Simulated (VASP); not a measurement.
Write the native input for VASP 6.6.1 that does the following.

```
Task                   : relaxation of the atoms
Functional             : RPBE
Potentials or basis    : VASP PAW PBE potentials, release 64 (Si, C, H)
Cutoff                 : 520 eV
k mesh                 : 6 × 6 × 1
Occupations            : fermi-dirac, width 0.05 eV
Spin                   : no spin polarisation
Further INCAR settings : ALGO = Normal; EDIFF = 1e-06; IBRION = 2; EDIFFG = -0.01; NSW = 40
```

The structure of Si3H3C lies in POSCAR:

```
Si3H3C
1.0
    3.8402970000      0.0000000000      0.0000000000
   -1.9201480000      3.3257950000      0.0000000000
    0.0000000000      0.0000000000     23.6350760000
Si C H
6 2 6
Direct
    0.0000000000      0.0000000000      0.3482970000
    0.6666670000      0.3333330000      0.3825930000
    0.6666670000      0.3333330000      0.4828900000
    0.3333330000      0.6666670000      0.5171100000
    0.3333330000      0.6666670000      0.6174070000
    0.0000000000      0.0000000000      0.6517030000
    0.0000000000      0.0000000000      0.7330620000
    0.0000000000      0.0000000000      0.2669380000
    0.2878861000      0.2346869100      0.7499700000
    0.7653131100      0.0531992200      0.7499700000
    0.9468008000      0.7121138700      0.7499700000
    0.0531992000      0.2878861300      0.2500300000
    0.7121139000      0.7653130900      0.2500300000
    0.2346868900      0.9468007800      0.2500300000
```

The cell was built by a generator and needn't be a form met in nature.

The input as run:

INCAR

```
SYSTEM = Si3H3C
PREC = Accurate ; ENCUT = 520
EDIFF = 1E-6 ; ISMEAR = -1
SIGMA = 0.05 ; LREAL = .FALSE.
LASPH = .TRUE. ; NELM = 100
ALGO = Normal ; ISIF = 2
LWAVE = .FALSE. ; LCHARG = .FALSE.
GGA = RP ; IBRION = 2
NSW = 40 ; EDIFFG = -0.01
```

KPOINTS

```
Automatic mesh
0
G
  6 6 1
  0 0 0
```

Potentials or basis: VASP PAW PBE potentials, release 64 (Si, C, H).

Launch:

```bash
$ cat potpaw_PBE.64/Si/POTCAR potpaw_PBE.64/C/POTCAR potpaw_PBE.64/H/POTCAR > POTCAR
$ mpirun -np 8 vasp_std > vasp.out
```

It gave:

* Energy gained by relaxing: 0.2 meV/atom
* Ionic steps: 21
* Largest force after relaxing: 0.006 eV/Å
* Band gap on the k mesh: 1.13 eV, indirect (least direct gap 1.73 eV)

Caveat: the PAW data sets were made with another functional, which shifts forces and pressure a little.

It took 2.3 min on 8 MPI ranks on Intel(R) Xeon(R) Platinum 8488C (Sapphire Rapids), on a shared host, peak memory 0.19 GiB a rank.
